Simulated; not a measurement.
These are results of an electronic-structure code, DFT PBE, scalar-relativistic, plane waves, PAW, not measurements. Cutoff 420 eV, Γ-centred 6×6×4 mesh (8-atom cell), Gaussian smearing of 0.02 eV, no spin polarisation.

Energies over the elements count from the elements' standard structures at the same level, with no fitted energy shifts.

**Question.** Propose a candidate for a tetragonal semiconductor with formula Al3GaSb4, with a gap near 0.7 eV, a formation energy near −0.17 eV/atom and a density near 4.40 g/cm³, in a cell of 8 atoms.

**Answer.** Al3GaSb4, space group P-4m2 (No. 115). Around Al on a site of symmetry 2mm lie 4 Sb at 2.69–2.70 Å; Al on a site of symmetry -4m2 is surrounded by 4 Sb at 2.70 Å; Ga has 4 Sb at 2.69 Å; Sb on its first site has 4 Al at 2.70 Å; 1 more site not described.

```xyz
8
Lattice="4.4054 0.0000 0.0000 0.0000 4.4054 0.0000 0.0000 0.0000 12.4130" Properties=species:S:1:pos:R:3 pbc="T T T"
Al    2.2027    2.2027    3.0970
Al    0.0000    0.0000    6.2065
Al    2.2027    2.2027    9.3161
Ga    0.0000    0.0000    0.0000
Sb    2.2027    0.0000    4.6517
Sb    0.0000    2.2027    7.7613
Sb    2.2027    0.0000   10.8649
Sb    0.0000    2.2027    1.5482
```

The volume per atom is 30.11 Å³ and the density is 4.40 g/cm³. The formation energy is −0.167 eV/atom and the gap on the 6×6×4 mesh of the 8-atom cell is 0.74 eV.

The structure comes from a generated guess, relaxed at this level; another structure or a mixture of phases may lie lower. The answer needn't be unique; the calculation gave this one.

These runs have no spin–orbit coupling, which can matter for Sb. Kohn–Sham gaps at this level usually fall short of measured ones. The missing spin–orbit coupling can work the other way here. A structure relaxed within its symmetry needn't be a true minimum.

Wall-clock times with 8 atoms in the input, where recorded: PBE single point, 8.6 s; PBE cell relaxation (2 runs), 74 s to 2.3 min each. They ran on one thread of Intel Xeon Platinum 8259CL (Skylake/Cascade Lake). Launch command: `dft run input.yaml --threads 1 --pin off --max-ram 2560MiB --backend cpu --events-out ev --progress --plain --runs-dir out`. This isn't a like-for-like benchmark. The hosts were shared, so the times are rough. The program was a development build.
